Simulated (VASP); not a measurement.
## SnGe (strained zincblende): one PBE single-point calculation in two programs

```xyz
2
Lattice="0.0000 3.1263 3.0656 3.1263 0.0000 3.0656 3.1263 3.1263 0.0000" Properties=species:S:1:pos:R:3 pbc="T T T"
Sn    0.0000    0.0000    0.0000
Ge    1.5631    1.5631    1.5328
```

Each program uses its own PAW datasets. VASP's cell holds 28 valence electrons and the unnamed code's 28. The unnamed code's stress includes a Pulay correction; VASP's doesn't.

Cutoffs: 520 eV in VASP, 420 eV in the unnamed code. k meshes: 8×8×8 and 8×8×8.

```
                                                        VASP                            unnamed
gap between bands v and c  -0.20 eV (bands overlap: a metal)  -0.20 eV (bands overlap: a metal)
         least direct gap                            0.00 eV                            0.00 eV
                 pressure                            0.0 GPa                            0.1 GPa
```

Band v is the last that the valence electrons fill when counted band by band, and c is the next. Levels in eV from the top of v, the unnamed code:

| point | v−1 | v | c | c+1 |
| --- | --- | --- | --- | --- |
| Γ | -0.10 | -0.10 | 0.03 | 2.25 |
| X | -2.69 | -2.69 | 0.51 | 0.88 |
| K | -3.58 | -2.21 | 1.11 | 3.52 |
| L | -1.31 | -1.17 | -0.20 | 3.34 |
| W | -3.26 | -3.21 | 3.40 | 3.42 |

VASP:

| point | v−1 | v | c | c+1 |
| --- | --- | --- | --- | --- |
| Γ | -0.10 | -0.10 | 0.03 | 2.25 |
| X | -2.69 | -2.69 | 0.51 | 0.88 |
| K | -3.58 | -2.21 | 1.11 | 3.52 |
| L | -1.31 | -1.17 | -0.20 | 3.34 |
| W | -3.26 | -3.21 | 3.40 | 3.42 |

Timing: the PBE single point behind this (2 atoms in its input) took 32 s of wall time on one MPI rank of Intel Xeon 6975P-C. The command was `mpirun -np 1 vasp_std`. The host was shared with other jobs, which can slow a run.
